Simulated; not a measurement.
# Cd2SeS: the cost of one run

Computed with an electronic-structure code (DFT PBE, scalar-relativistic, plane waves, PAW, unless a step's input says otherwise).

**1. Starting point**

Symmetry: P-4m2, No. 115, tetragonal system. The conventional cell has a = 4.133 Å, b = 4.133 Å, c = 5.845 Å, α = 90.00°, β = 90.00°, γ = 90.00°. Around Cd (site symmetry 2mm) lie 2 Se at 2.53 Å and 2 S at 2.53 Å. Se (site symmetry -4m2) has 4 Cd at 2.53 Å as nearest neighbours. Around S (site symmetry -4m2) lie 4 Cd at 2.53 Å.

Structure file:

```xyz
4
Lattice="4.1333 0.0000 0.0000 0.0000 4.1333 0.0000 0.0000 0.0000 5.8453" Properties=species:S:1:pos:R:3 pbc="T T T"
Cd    0.0000    2.0666    1.4613
Cd    2.0666    0.0000    4.3840
Se    2.0666    2.0666    2.9227
S     0.0000    0.0000    0.0000
```

The start is an ordering of an alloy on its end members' structure types: elements ordered on the sites of the CdS type, S/Se on S (P-4m2, No. 115).

**2. A first look at the guess**

Input file input.yaml:

```yaml
crystal:
  lattice:
    - [4.13328643, 0.0, 0.0]
    - [0.0, 4.13328643, 0.0]
    - [0.0, 0.0, 5.84534973]
  atoms:
    - { symbol: Cd, position: [0.0, 0.5, 0.25] }
    - { symbol: Cd, position: [0.5, 0.0, 0.75] }
    - { symbol: Se, position: [0.5, 0.5, 0.5] }
    - { symbol: S, position: [0.0, 0.0, 0.0] }
basis:
  ecutwfc: 420
kpoints:
  mp_grid: { grid: [4, 4, 4] }
hamiltonian:
  xc: pbe
scf:
  occupations: { method: gaussian, width: 0.1 }
  lower_state_search: "off"
output:
  forces: true
  stress: true
  eigenvalues: true
```

Run with:

```
$ dft run input.yaml --threads 1 --pin off --max-ram 2560MiB --backend cpu --events-out ev --progress --plain --runs-dir out
```

Q: Estimate wall time and peak memory on 1 thread of Intel Xeon 6975P-C (Granite Rapids), shared host.

About 2.6 s, with a peak of 0.37 GiB.
